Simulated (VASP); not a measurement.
## LiBr in VASP 6.6.1, single-point calculation

INCAR

```
LCHARG = .FALSE.
ISMEAR = -1
SIGMA = 0.02
LASPH = .FALSE.
NELM = 55
LREAL = .FALSE.
LWAVE = .FALSE.
PREC = Accurate
ENCUT = 500
IBRION = -1
ISIF = 2
NSW = 0
NBANDS = 12
GGA = PE
EDIFF = 1E-7
```

KPOINTS

```
KPOINTS created by Atomic Simulation Environment
0
Gamma
10 10 10
0 0 0
```

POSCAR

```
Li Br
 1.0000000000000000
     0.0000000000000000    2.6984715710999998    2.7719354063999999
     2.6984715710999998    0.0000000000000000    2.7719354063999999
     2.6984715710999998    2.6984715710999998    0.0000000000000000
 Li  Br
   1   1
Cartesian
  0.0000000000000000  0.0000000000000000  0.0000000000000000
  2.6984715710999998  2.6984715710999998  2.7719354063999999
```

The recommended PBE PAW datasets give the neutral cell 10 valence electrons.

Command

```
mpirun -np 1 vasp_std
```

OSZICAR

```
N       E                     dE             d eps       ncg     rms          rms(c)
DAV:   1     0.403052959503E+02    0.40305E+02   -0.37563E+03  2448   0.728E+02
DAV:   2    -0.406716479321E+01   -0.44372E+02   -0.42247E+02  3064   0.133E+02
DAV:   3    -0.660163444692E+01   -0.25345E+01   -0.25264E+01  3280   0.329E+01
DAV:   4    -0.666455383137E+01   -0.62919E-01   -0.62897E-01  3340   0.510E+00
DAV:   5    -0.666517637155E+01   -0.62254E-03   -0.62254E-03  3272   0.473E-01    0.198E+00
DAV:   6    -0.663354251307E+01    0.31634E-01   -0.59109E-02  3096   0.115E+00    0.121E+00
DAV:   7    -0.663646520562E+01   -0.29227E-02   -0.38099E-02  3476   0.101E+00    0.433E-01
DAV:   8    -0.663875193668E+01   -0.22867E-02   -0.40899E-03  2956   0.406E-01    0.604E-02
DAV:   9    -0.663874297092E+01    0.89658E-05   -0.10066E-04  2992   0.709E-02    0.238E-02
DAV:  10    -0.663876062913E+01   -0.17658E-04   -0.46414E-05  2944   0.448E-02    0.130E-02
DAV:  11    -0.663876650380E+01   -0.58747E-05   -0.49583E-06  3160   0.131E-02    0.449E-03
DAV:  12    -0.663876678260E+01   -0.27880E-06   -0.26279E-07  2908   0.363E-03    0.212E-03
DAV:  13    -0.663876608080E+01    0.70180E-06   -0.92317E-08  1820   0.162E-03    0.311E-04
DAV:  14    -0.663876619824E+01   -0.11744E-06   -0.50884E-09  1472   0.537E-04    0.769E-05
DAV:  15    -0.663876621398E+01   -0.15743E-07   -0.47006E-10  1428   0.167E-04
   1 F= -.66387662E+01 E0= -.66387662E+01  d E =-.106514E-11
```

Standard output (part)

```
POSCAR found type information on POSCAR LiBr
 POSCAR found :  2 types and       2 ions
 LDA part: xc-table for (Slater+PW92), standard interpolation
 POSCAR, INCAR and KPOINTS ok, starting setup
 WAVECAR not read
 entering main loop
```

From OUTCAR

```
k-points           NKPTS =    102   k-points in BZ     NKDIM =    102   number of bands    NBANDS=     12

   NELECT =      10.0000    total number of electrons

   dimension x,y,z NGX =    28 NGY =   28 NGZ =   28
   dimension x,y,z NGXF=    56 NGYF=   56 NGZF=   56

  energy-cutoff  :      500.00
  volume of cell :       40.37
      direct lattice vectors                 reciprocal lattice vectors
     0.000000000  2.698471571  2.771935406    -0.185290075  0.185290075  0.180379384
     2.698471571  0.000000000  2.771935406     0.185290075 -0.185290075  0.180379384
     2.698471571  2.698471571  0.000000000     0.185290075  0.185290075 -0.180379384

 k-points in reciprocal lattice and weights: KPOINTS created by Atomic Simulation Env
   0.00000000  0.00000000  0.00000000       0.001
   0.10000000  0.00000000  0.00000000       0.008
   0.20000000  0.00000000  0.00000000       0.008
   0.30000000  0.00000000  0.00000000       0.008
   0.40000000  0.00000000  0.00000000       0.008
   0.50000000  0.00000000  0.00000000       0.004
   0.10000000  0.10000000  0.00000000       0.002
   0.20000000  0.10000000  0.00000000       0.008
   ...

 E-fermi :   1.0121

 k-point     1 :       0.0000    0.0000    0.0000
  band No.  band energies     occupation
      1     -43.8316      2.00000
      2     -13.0092      2.00000
      3       0.5020      2.00000
      4       0.5020      2.00000
      5       0.5766      2.00000
      6       5.6163      0.00000
      7      10.9103      0.00000
      8      11.1303      0.00000
      9      11.1303      0.00000
     10      12.5686      0.00000
     11      13.0849      0.00000
     12      13.0850      0.00000

 k-point     2 :       0.1000    0.0000    0.0000
  band No.  band energies     occupation
      1     -43.8315      2.00000
      2     -12.9651      2.00000
      3       0.1127      2.00000
      4       0.4794      2.00000
      5       0.5192      2.00000
      6       5.9861      0.00000
      7      10.4857      0.00000
      8      10.9093      0.00000
      9      11.1391      0.00000
     10      11.9556      0.00000
     11      12.1662      0.00000
     12      13.2045      0.00000

 k-point     3 :       0.2000    0.0000    0.0000
  band No.  band energies     occupation
      1     -43.8312      2.00000
      2     -12.8458      2.00000
      3      -0.7612      2.00000
      4       0.4228      2.00000
      5       0.4268      2.00000
      6       6.5237      0.00000
      7      10.0252      0.00000
      8      10.2011      0.00000
      9      10.3571      0.00000
     10      12.4050      0.00000
     11      12.4479      0.00000
     12      13.5099      0.00000

 k-point     4 :       0.3000    0.0000    0.0000
  band No.  band energies     occupation
      1     -43.8308      2.00000
      2     -12.6892      2.00000
      3      -1.6367      2.00000
      4       0.3219      2.00000
      5       0.3580      2.00000
      6       6.5198      0.00000
      7       9.2438      0.00000
      8       9.4845      0.00000
      9      10.8790      0.00000
     10      13.5784      0.00000
     11      13.6095      0.00000
     12      13.8504      0.00000

 ...

  Total        0.3155429      0.3155429      0.1082519      0.0000000      0.0000000     -0.0000000
  in kB       12.5233399     12.5233399      4.2963285      0.0000000      0.0000000     -0.0000000
  external PRESSURE =       9.7810028 kB  Pullay stress =       0.0000000 kB

 POSITION                                       TOTAL-FORCE (eV/Angst)
 -----------------------------------------------------------------------------------
      0.00000      0.00000      0.00000         0.000000      0.000000      0.000000
      2.69847      2.69847      2.77194         0.000000     -0.000000      0.000000
 -----------------------------------------------------------------------------------
    total drift:                                0.000000      0.000000      0.000000

  FREE ENERGIE OF THE ION-ELECTRON SYSTEM (eV)
  ---------------------------------------------------
  free  energy   TOTEN  =        -6.6387662140 eV

  energy  without entropy=       -6.6387662140  energy(sigma->0) =       -6.63876621
```

It converged. Results: gap between bands v and c on the k mesh 5.04 eV; least direct gap on the k mesh 5.04 eV; pressure 1.0 GPa. Band v is the last that the valence electrons fill when counted band by band, and c is the next.

On sound settings PBE gives a gap of 5.04 eV on its mesh and a pressure of 1.0 GPa for the intended cell.

The run took about 33 s on one core of a shared host (Intel Xeon Platinum 8488C) and held 0.18 GiB at most.
